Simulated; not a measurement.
**LiAcO2 (NaFeO2-type structure), explained**

The computed numbers are results of PBE, scalar-relativistic (no spin polarisation) in a plane-wave PAW code at 600 eV, 8×8×8 k-mesh, Gaussian smearing of 0.05 eV; PAW files: the program's generated set soft_2.

The cell came from substitution into a structure type; whether the compound takes it is for experiment to say.

The relaxed structure (symmetry read at 0.01 Å). Symmetry: R-3m, No. 166, trigonal system. The conventional cell has a = 3.790 Å, b = 3.790 Å, c = 15.479 Å, α = 90.00°, β = 90.00°, γ = 120.00°. Li (site symmetry -3m) is surrounded by 6 O at 2.56 Å. Ac (site symmetry -3m) is surrounded by 6 O at 2.52 Å. O (site symmetry 3m) has 3 Ac at 2.52 Å and 3 Li at 2.56 Å as nearest neighbours. (Neighbours are counted to 15 % beyond the shortest distance.)

Results at this level of theory:

- Volume: 16.05 Å³/atom
- Band gap: 3.17 eV
- Smallest direct gap: 3.92 eV
- Bader charges: Li 0.90; Ac 2.06; O -1.48 e
- f electrons (orthogonalised atomic orbitals): Ac 0.67
- Formation energy from the elements (0 K, uncorrected): -2.48 eV/atom
- Bulk modulus (Birch–Murnaghan): 43 GPa
- Elastically stable: no (eigenvalue of -19.9 GPa)

Should it be a metal or an insulator?

Formal charges Li⁺, Ac³⁺, O²⁻ balance and leave closed shells on every ion, so a band insulator is expected, and the gap is 3.17 eV.

It is indirect: 3.17 eV, against 3.92 eV for the smallest direct gap. Within 0.6 eV of the edges the projected states are 87 % O 2p at the top of the valence band and 41 % Ac 7s at the bottom of the conduction band. The conduction edge mixes several shells, so no single label fits the gap.

What fixes the bond lengths?

Shannon's ionic radii give a check on the bond lengths: Li⁺ with 6 neighbours 0.76 Å + O²⁻ 1.40 Å = 2.16 Å against a computed mean of 2.56 Å; Ac³⁺ with 6 neighbours 1.12 Å + O²⁻ 1.40 Å = 2.52 Å against a computed mean of 2.52 Å. The largest miss is 18 %; bonds longer than the sum point to crowding of the anions, a structure that doesn't suit these ions, or a functional that overestimates volumes.

How ionic is it?

Bader charges against formal ones: Li +0.90 (+1), Ac +2.06 (+3), O −1.48 (−2). The cations give up 74 % of the formal charge; Bader charges stay under formal ones because the anions' density reaches into the cations' basins.

How stiff is it, in energy terms?

B0·V0 = 43.3 GPa × 16.02 Å³ = 4.33 eV/atom sets the scale: near the minimum ΔE ≈ ½ B0 V0 x², with x = V/V0 − 1, and a pressure of 0.4 GPa squeezes the volume by about 1 %. At the ends of the curve: x = −5.4 % predicts 6.3 meV/atom and the run gives 6.6; x = +10.1 % predicts 22.3 meV/atom and the run gives 20.0. Compression costs more and expansion less than the parabola says, since the crystal stiffens as it shrinks; B0′ measures that.

Kohn–Sham gaps of semilocal functionals lie under measured ones, often by a third or more. The equation of state has an unusual shape (B0′ outside 2.8 to 7.5), so B0 is less sure. These numbers lack spin–orbit coupling.

Wall time of the runs with 4 atoms in the input, where recorded: PBE fixed-volume relaxation (7 runs), 14 to 19 s each; PBE single point, 20 s; PBE elastic-constant run, 1.8 min. They ran on 2 threads of Intel Xeon 6975P-C (Granite Rapids). Launch command: `dft run input.yaml --threads 2 --pin off --max-ram 3072MiB --backend cpu --events-out ev --progress --plain --runs-dir out`. The times give a sense of scale, and aren't a controlled comparison. The hosts were shared, so the times are rough. The program was a development build.
